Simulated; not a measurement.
Put CdFeC₆N₆ in Fm-3m (No. 225): Cd on 4b; Fe on 4a; C on 24e; N on 24e. Recipe of this trial structure of CdFeC₆N₆: cyanide-bridged rock-salt net of two metals, 0 guest cations a cell.

Method: DFT PBE, scalar-relativistic, plane waves, PAW. Cutoff 420 eV, Γ-centred mesh, Gaussian smearing, collinear spin.

The zero of energy is the elements' standard structures at the same level (N₂ as a molecule); no fitted shifts are applied.

Question: Predict the relaxed structure.

Answer:

Space group Fm-3m (No. 225). a = 10.863 Å, b = 10.863 Å, c = 10.863 Å, α = 90.00°, β = 90.00°, γ = 90.00°
| atom | site | symmetry | x | y | z |
| --- | --- | --- | --- | --- | --- |
| Cd | 4b | m-3m | 0.5000 | 0.0000 | 0.0000 |
| Fe | 4a | m-3m | 0.0000 | 0.0000 | 0.0000 |
| C | 24e | 4m.m | 0.1766 | 0.0000 | 0.0000 |
| N | 24e | 4m.m | 0.2839 | 0.0000 | 0.0000 |

Cd has 6 N at 2.35 Å; Fe has 6 C at 1.92 Å; around C lie 1 N at 1.17 Å and 1 Fe at 1.92 Å; N is surrounded by 1 C at 1.17 Å and 1 Cd at 2.35 Å. Another local minimum with the same sites may exist.

Question: Where does its energy lie, and is it a metal?

Answer: The energy over the elements is +0.48 eV/atom, the gap on the 6×6×6 mesh of the 14-atom cell is 0 eV (a metal) and the net moment per atom is 0.14 μB. The moment by site is Fe 1.5 μB. It can't be a ground state, since the elements alone are lower.

The last run used collinear spin and Gaussian smearing of 0.10 eV. The reference form of C is held partly by dispersion forces, which this level lacks. Another magnetic order may lie lower. Symmetry constrained the relaxation, so the result can be a saddle point. Site moments count only spheres around the atoms; the net moment includes the space between them.

Wall-clock times with 14 atoms in the input, where recorded: PBE single point, 65 s; PBE cell relaxation (2 runs), 3.3 to 6.4 min each. They ran on one thread of Intel Xeon at 2.5 GHz (Skylake/Cascade Lake). Launch command: `dft run input.yaml --threads 1 --pin off --max-ram 2560MiB --backend cpu --events-out ev --progress --plain --runs-dir out`. Each time covers all that its run computed. The hosts were shared, and the program was a development build.
